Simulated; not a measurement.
## Charge transition levels of N started on a Si site next to a Si vacancy in diamond Si

Supercell of 63 atoms (a = 10.866 Å, b = 10.866 Å, c = 10.866 Å, α = 90.00°, β = 90.00°, γ = 90.00°), the single k point (¼, ¼, ¼) without its symmetry partners, the program with PAW and plane waves, without spin–orbit coupling. Each charge state was relaxed with PBEsol; where several starts ran, each row takes the lowest. The valence top and gap of the host come from its small cell on a dense mesh, with the band extrema sought between the mesh points, lined up by the mean potential. Energies hold the monopole and alignment terms (assumed dielectric constant 11.7) and put the Fermi level at the host's valence top.

PBEsol (host gap 0.46 eV):

```tsv
charge	energy less that of q = +1 (eV)	moment (μB)	nearest atoms to the placed atom or the middle of the vacant sites (Å)
+1	0.000	0 (no spin)	Si 1.83, Si 1.83, Si 1.83, Si 3.38
0	0.228	1.0	Si 1.83, Si 1.83, Si 1.84, Si 3.38
−1	0.652	0 (no spin)	Si 1.83, Si 1.84, Si 1.84, Si 3.38
−2	1.566	3.0	Si 1.84, Si 1.84, Si 1.84, Si 3.39
```

Problem. Where do the PBEsol transition levels lie? A level (q/q′) is [E(q′) − E(q)]/(q − q′).

Solution. Among the charges computed, from the valence top: (+1/0) at 0.23 eV; (0/−1) at 0.42 eV; (−1/−2) at 0.91 eV, above the gap.

A level within a few tenths of an eV of an edge may be shallow, or near the edge only because that functional's gap is too small. A cell of this size at one k point can't place a shallow carrier.

Each state relaxed from few starts and may have missed a lower structure; the structure can change with the charge, also beyond the atoms listed.

A level outside the gap means that one of its two charge states isn't stable for a Fermi level in the gap, in this cell.

Nitrogen keeps three short Si contacts in every charge state, with the next Si at 3.38 Å or beyond, far outside bonding range. This fits trivalent nitrogen with a lone pair directed towards the vacancy, as in the related centre in diamond. The N–Si distances barely respond to charge, which suggests that the added electrons enter states built from the dangling bonds of the Si atoms around the vacancy, rather than nitrogen orbitals. The moment of 1.0 μB in the neutral state agrees with one unpaired electron in such a state.

The moment of 3.0 μB at q = −2 is less expected, since a further electron in a partly filled dangling-bond pair should leave only one spin unpaired. Probably two parallel spins remain at the vacancy while the third electron occupies a conduction-like state. That reading makes a triplet plausible for q = −1 too; if it lay below the state listed, (0/−1) would move down and (−1/−2) up. The energies therefore give only a tentative picture of donor and acceptor behaviour.

Timing: 7 of the runs behind this (inputs of 2 to 64 atoms) needed 2.1 s to 2.3 min of wall time each (median 58 s), on 7 to 8 threads of Arm Neoverse V2 (where recorded), plus one NVIDIA GB300 GPU for one of the runs. Among them: PBEsol single point (3 runs, 2 to 64 atoms), 2.1 to 18 s each on 7 to 8 threads, plus one NVIDIA GB300 GPU for one of the runs; PBEsol relaxation (3 runs, 63 atoms), 58 s to 2.3 min each on 7 threads. Launch command of the longest: `dft run in.yaml --threads 7 --pin off --max-ram 13300MiB --runs-dir r --events-out ev --progress --plain`. The times give a sense of scale, and aren't a controlled comparison. Some machines were shared, and the program was a development build.
